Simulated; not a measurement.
**O started on a Ga site next to Ga started in the widest void in wurtzite GaN, 97 atoms, charge 0**

All numbers come from an electronic-structure code (PAW, plane waves, no spin–orbit coupling) at the single k point (¼, ¼, ¼) without its symmetry partners. The atoms were relaxed with PBEsol in a fixed cell; other functionals are single points on those atoms unless said otherwise. The valence top and gap of the host come from its small cell on a dense mesh, with the band extrema sought between the mesh points, lined up by the mean potential, PBEsol gap 1.87 eV, r²SCAN gap 2.35 eV.

Cell: a = 9.548 Å, b = 11.025 Å, c = 10.371 Å, α = 90.00°, β = 90.00°, γ = 90.00°.

Nearest atoms after relaxation, from the placed atom (for vacancies from the middle of the vacant sites): N at 1.46 Å, Ga at 1.80 Å, Ga at 2.04 Å, Ga at 2.36 Å, N at 2.46 Å, Ga at 2.56 Å, N at 2.65 Å, N at 2.84 Å.

Chemical potentials μ are those of reference phases of the elements at zero temperature by the same functional (the usual solids, diamond for C, grey Sn, and the molecules H2, N2, O2, F2, Cl2, Br2 and S8).

```tsv
functional	E(defect) − E(host) − Σ nμ + q·E_VBM (eV)	monopole (eV)	alignment (eV)	formation energy at E_F = VBM (eV)	moment (μB)	wall time, shared host
PBEsol	1.76	0.00	0.00	1.76	0 (no spin)	48 s on NVIDIA H100 (relaxation)
```

Task: Estimate the formation energy and moment that r²SCAN gives on these atoms.

Result: 1.95 eV at E_F = VBM, moment 0 (no spin).

r²SCAN one-electron levels near the gap (the ten most localised at most), from the host's valence top:

| level (eV) | spin | filling | atoms sharing it | element of the atom with most weight |
| --- | --- | --- | --- | --- |
| -0.29 | both | 2.00 | 51.0 | spread |
| -0.15 | both | 2.00 | 57.4 | spread |
| -0.10 | both | 2.00 | 18.8 | N |
| 0.15 | both | 2.00 | 5.6 | N |

All elements are taken at their own reference at once; growth conditions shift these energies, within the limits that competing phases set.

One k point and a cell of this size can leave errors of several tenths of an eV in such numbers.
